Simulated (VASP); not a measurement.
Input of a VASP 6.6.1 run:

The input INCAR:

```
PREC = Accurate ; ENCUT = 520
EDIFF = 1E-6 ; ISMEAR = 0
SIGMA = 0.01 ; LREAL = False
LASPH = True ; NELM = 100
ALGO = Fast ; ISIF = 2
LWAVE = False ; LCHARG = False
LDIPOL = True ; IDIPOL = 3
DIPOL = 0.5 0.5 0.333 ; GGA = PE
NBANDS = 16
```

File KPOINTS:

```
regular mesh
0
Gamma
  6 6 1
```

File POSCAR:

```
GaSb
1.0
    4.3260953433      0.0000000000      0.0000000000
   -2.1630476717      3.7465084664      0.0000000000
    0.0000000000      0.0000000000     24.6000000000
Ga Sb
1 1
Direct
    0.3333333333      0.6666666667      0.3202174104
    0.6666666667      0.3333333333      0.3464492562
```

Potentials or basis: VASP PAW PBE potentials, release 64 (Ga_d, Sb).

Command:

```sh
$ cat potpaw_PBE.64/Ga_d/POTCAR potpaw_PBE.64/Sb/POTCAR > POTCAR
$ mpirun -np 1 vasp_std > vasp.out
```

(1) What does it give for the band gap on the k mesh?

(2) What does it give for the largest force?

Results:

(1) 0.89 eV, indirect (least direct gap 0.96 eV).

(2) 0.208 eV/Å.

Caveat: spin-orbit coupling is left out, which moves the levels of the heavy elements.

Cost: the PBE single point behind this (2 atoms in its input) took 96 s of wall time on one MPI rank of Intel Xeon Platinum 8259CL (Skylake/Cascade Lake). The host was shared with other jobs, which can slow a run.
